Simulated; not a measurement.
An input:

```yaml
crystal:
  lattice:
    - [14.0, 0.0, 0.0]
    - [0.0, 14.4, 0.0]
    - [0.0, 0.0, 14.8]
  atoms:
    - { symbol: Re, position: [0.5, 0.5, 0.5], spin: 3.0 }
  symmetry: { detect: false, time_reversal: true }
hamiltonian:
  xc: revpbe
  pseudopotentials:
    kind: paw
    paw:
      Re: "pseudopotentials/Re.paw"
basis:
  ecutwfc: 420
  fft_grid_basis: typed
kpoints:
  mp_grid: { grid: [1, 1, 1], shift: [0, 0, 0] }
magnetization:
  spin_polarized: true
scf:
  occupations: { method: fermi_dirac, width: 0.01 }
```

and its output:

```
Engine: dft, aarch64-unknown-linux-gnu
Pseudopotentials: kind: paw
Pseudopotential: Re, paw, valence charge 15, recommended cutoff 420 eV (normal) 
Functional definition: revPBE
  parameter kappa = 1.245
  parameter beta = 0.06672455060314922
  exchange = pbe_x(kappa = kappa, mu = beta*pi^2/3)
  correlation = pbe_c(beta = beta)
Crystal: 1 atoms, lattice volume = 2983.680 Å³
Basis set: ecut = 420 eV, 58327 PW (Γ)
Bands: 13, of which v1, the nominal top of the filled ones, is band 8 counted from 1 (7 counted from 0)
Symmetry: 1 space group operations
k-points: 1
Non-local potential: Re, projectors of the file, l = 0: 3, l = 1: 2, l = 2: 2, l = 3: 1
PAW form: soft (Blöchl's): semilocal exchange-correlation on the pseudo side does not see the compensation charge
PAW frozen core: Re, regenerated for the run's functional, and the local potential with it (the file was generated under x = pbe(κ = 0.804, μ = 0.2195149727645171), c = pbe(β = 0.06672455060314922))
PAW one-centre angular grid: Re, 590 points (default); XC on 64 Gauss nodes
Initial density: superposition of atomic densities (neutral atoms: chi_scale 0, normalization atom)
Starting moments: Σ|m| = 3 μB on 1 of 1 site
Initial wavefunctions: pseudopotential atomic-orbital guess
Functional: x = revpbe(κ = 1.245, μ = 0.2195149727645171), c = pbe(β = 0.06672455060314922)
iter 1 solved again at ethr=9.05e-5 eV; its pass at ethr=3.10e-3 eV (dr2=1.36e-2 eV) is discarded
SCF iter   1: F=—  HF=-10870.260131 eV  |F-HF|=—  |Δ(HF+E_count)|=         —  Δρ=6.14e-3 (↑6.14e-3 ↓5.69e-3)  dr2=1.48e-2  dr2_m=9.57e-1  M=5.000 μB ∫|m|=5.005 μB  β_m=0.30  ethr=9.05e-5  ⟨swp⟩=2.0  Hψ=208  notcnv=0
Mixer restart at iter 1: flushing history
spin=Collinear: Resta preconditioning applied to the charge; magnetization (m = ρ↑ − ρ↓) channel mixes plain (no charge-response kernel on spin).
SCF iter   2: F=—  HF=-10870.141112 eV  |F-HF|=—  |Δ(HF+E_count)|=   1.19e-1  Δρ=4.29e-3 (↑4.29e-3 ↓4.01e-3)  dr2=5.28e-3  dr2_m=4.71e-1  M=5.000 μB ∫|m|=5.009 μB  β_m=0.65  ethr=9.05e-5  ⟨swp⟩=3.5  Hψ=63  notcnv=0
SCF iter   3: F=—  HF=-10870.044893 eV  |F-HF|=—  |Δ(HF+E_count)|=   9.62e-2  Δρ=1.25e-4 (↑1.25e-4 ↓1.25e-4)  dr2=2.95e-4  dr2_m=3.70e-4  M=5.000 μB ∫|m|=5.031 μB  β_m=0.68  ethr=3.52e-5  ⟨swp⟩=4.0  Hψ=75  notcnv=0
SCF iter   4: F=—  HF=-10870.045983 eV  |F-HF|=—  |Δ(HF+E_count)|=   1.09e-3  Δρ=5.45e-5 (↑5.45e-5 ↓3.69e-5)  dr2=4.13e-5  dr2_m=5.30e-5  M=5.000 μB ∫|m|=5.032 μB  β_m=0.77  ethr=1.97e-6  ⟨swp⟩=2.0  Hψ=45  notcnv=0
SCF iter   5: F=—  HF=-10870.046074 eV  |F-HF|=—  |Δ(HF+E_count)|=   9.06e-5  Δρ=1.45e-5 (↑1.45e-5 ↓9.04e-6)  dr2=1.15e-5  dr2_m=2.30e-6  M=5.000 μB ∫|m|=5.032 μB  β_m=0.71  ethr=2.75e-7  ⟨swp⟩=2.0  Hψ=41  notcnv=0
SCF iter   6: F=—  HF=-10870.046084 eV  |F-HF|=—  |Δ(HF+E_count)|=   1.03e-5  Δρ=1.45e-6 (↑1.45e-6 ↓6.00e-7)  dr2=3.54e-8  dr2_m=2.10e-8  M=5.000 μB ∫|m|=5.032 μB  β_m=0.81  ethr=7.64e-8  ⟨swp⟩=2.0  Hψ=36  notcnv=0
SCF iter   7: F=—  HF=-10870.046084 eV  |F-HF|=—  |Δ(HF+E_count)|=   1.19e-7  Δρ=2.86e-7 (↑2.86e-7 ↓1.28e-7)  dr2=8.15e-9  dr2_m=5.20e-10  M=5.000 μB ∫|m|=5.032 μB  β_m=0.71  ethr=2.36e-10  ⟨swp⟩=2.5  Hψ=41  notcnv=0
SCF iter   8: F=-10870.046084 eV  HF=-10870.046084 eV  |F-HF|=7.82e-11  |Δ(HF+E_count)|=  4.67e-10  Δρ=1.36e-7 (↑1.36e-7 ↓3.95e-8)  dr2=6.15e-10  dr2_m=1.45e-10  M=5.000 μB ∫|m|=5.032 μB  ethr=5.44e-11  ⟨swp⟩=1.0  Hψ=67  notcnv=0
SCF 1 converged in 8 iterations: F = -10870.046084 eV  dr2 = 6.15e-10
iteration 8: the least curvature of the free energy that was read at this close is 0.384 (0.586 in the run's own bands): not negative
SCF converged after 8 iterations
Magnetization: 5.0000 μB (10.0000 up, 5.0000 down)
Absolute magnetization: 5.0325 μB (∫|ρ↑−ρ↓|, with the PAW one-centre terms)
Spin contamination: 0.0164 ħ² per cell (⟨S²⟩ above its minimum at these occupations)
Per-site moments (μB) at R_I (Å): [(5.000058302397571, 5.775)]
Free energy (F): -10870.046084 eV
Harris-Foulkes:  -10870.046084 eV  (|F-HF|=7.82e-11)
Internal energy: -10870.046084 eV  (E = F + TS)
E sigma→0 (E₀):  -10870.046084 eV
Fermi energy:    -3.853863 eV
--- Per-component energies (eV) ---
  E_band       = -488.163838
  E_kinetic    = 527.867809
  E_local      = -3505.895612  (includes V_loc(G=0)·N_el)
  E_nonlocal   = 59.008700
  E_hartree    = 1435.511909
  E_xc         = -396.370904
  E_vxc        = -292.904880  (∫ρ·V_xc dr)
  E_paw        = -8671.134806  (= ΣΔE_a)
  E_vpaw       = -147.263168  (= ΣTr[D̂ρ^β])
  E_aug_tail   = -0.000078  (compensation charges beyond the density's cutoff)
  E_ewald      = -319.019804
  E_core_change = -0.013298  (= ΣΔE_core)
  E_smearing   = -0.000000  (= −TS)
  E_closure    = 0.000000  (closes the sum)
  Σ components = -10870.046084   (vs F -10870.046084, Δ=0.00e0)
--- Band table (eV) ---
  k-point 0 ↑: bands = ["-85.3930", "-47.5462", "-47.5462", "-47.5462", "-6.3610", "-6.2331", "-6.2331", "-6.2331", "-6.2331", "-6.2330", "-1.3743", "-1.3738", "-1.3729"]
  k-point 0 ↓: bands = ["-83.4034", "-44.8858", "-44.8858", "-44.8858", "-4.5450", "-3.1466", "-3.1466", "-3.1466", "-3.1466", "-3.1465", "-0.7373", "-0.7349", "-0.7318"]
```

Time and hardware: the run behind this needed 20 s of wall time on 2 threads (processor not recorded). The program was a development build.
